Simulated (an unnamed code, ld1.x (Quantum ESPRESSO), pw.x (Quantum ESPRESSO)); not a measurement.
From atom to crystal: TM potential for Ir

```json
{
  "Element": "iridium (Ir)",
  "Generator": "ld1.x (Quantum ESPRESSO) 7.5",
  "Type": "norm-conserving Troullier–Martins (Kleinman–Bylander form)",
  "Functional": "PBE",
  "Relativity": "scalar-relativistic",
  "Frozen core": "[Xe] 4f14",
  "Valence charge": "9",
  "Reference configuration": "5d7 6s0.5 6p0 (charge +1.5)",
  "Partial waves": "6s (bound): rc 1.90 bohr; 6p (bound, empty): rc 3.20 bohr; 5d (bound): rc 1.25 bohr",
  "Local potential": "all-electron potential smoothed inside 3.00 bohr (lloc = -1)",
  "Core correction": "a·sin(br)/r model core, default radius (core density twice the valence density)"
}
```

Atomic tests: cutoffs needed: 40 Ry and 70 Ry (the cutoffs (Ry, on a coarse ladder) from which the occupation-weighted sum of valence levels, in a spherical-Bessel basis at the reference potential, stays within 10 and 1 mRy of its value at 400 Ry); ghost test: no extra level below or beside the all-electron valence levels (s, p, d, f tested) (spherical-Bessel basis up to 400 Ry, 20 bohr box); configuration tests: 1 of 7 tests not solved or not reliable.

Crystal test: sc Ir in pw.x 7.5, no spin, 13³ k-points, Fermi–Dirac smearing 0.01 Ry, cutoffs 85/340 Ry. The reference is all-electron LAPW (unnamed code) with the same functional, mesh and smearing; V0 and B0 come from Birch–Murnaghan fits to the pressures at five volumes. Errors are pseudo minus all-electron; Δ is the rms difference of the E(V) curves that follow from these fits, minima aligned, over ±6 % about the mean V0. Mesh and smearing are coarse, so the numbers serve the comparison and aren't converged zero-temperature values; the lattice is a test structure that the element need not adopt.

All-electron: a0 = 2.573 Å (V0 = 17.04 Å³/atom), B0 = 242.7 GPa.

Problem. How far does the potential miss the all-electron equation of state?

Solution. mean pressure error (GPa): +6.70; a0 (Å): 2.595; a0 error (%): +0.85; B0 error (%): -1.8; Δ (meV/atom): 23.2. The largest radius (3.20 bohr) exceeds half the bond length (2.43 bohr), so the spheres overlap, which is one possible source of error among others. This is a poor potential for the solid. Atomic configuration tests: 1 of 7 tests not solved or not reliable.

| V (Å³/atom) | P all-electron (GPa) | P pseudo (GPa) |
| --- | --- | --- |
| 16.105 | 15.75 | 24.01 |
| 16.529 | 7.96 | 15.32 |
| 16.953 | 1.24 | 7.83 |
| 17.377 | -4.54 | 1.42 |
| 17.801 | -9.51 | -4.18 |

Problem. At the middle volume, how do free energy and pressure move when the wave cutoff is lowered (ecutrho kept at four times it)?

Solution.

| cutoff (Ry) | shift of F (meV/atom) | shift of P (GPa) |
| --- | --- | --- |
| 38 | +84.7 | -4.92 |
| 51 | +42.0 | -0.06 |
| 68 | +4.5 | -0.01 |

The run at the middle volume (84 k-points, 7 iterations) took about 10 s on one core of a shared host (Neoverse-V2, 96 threads, 742 GiB, load 39).
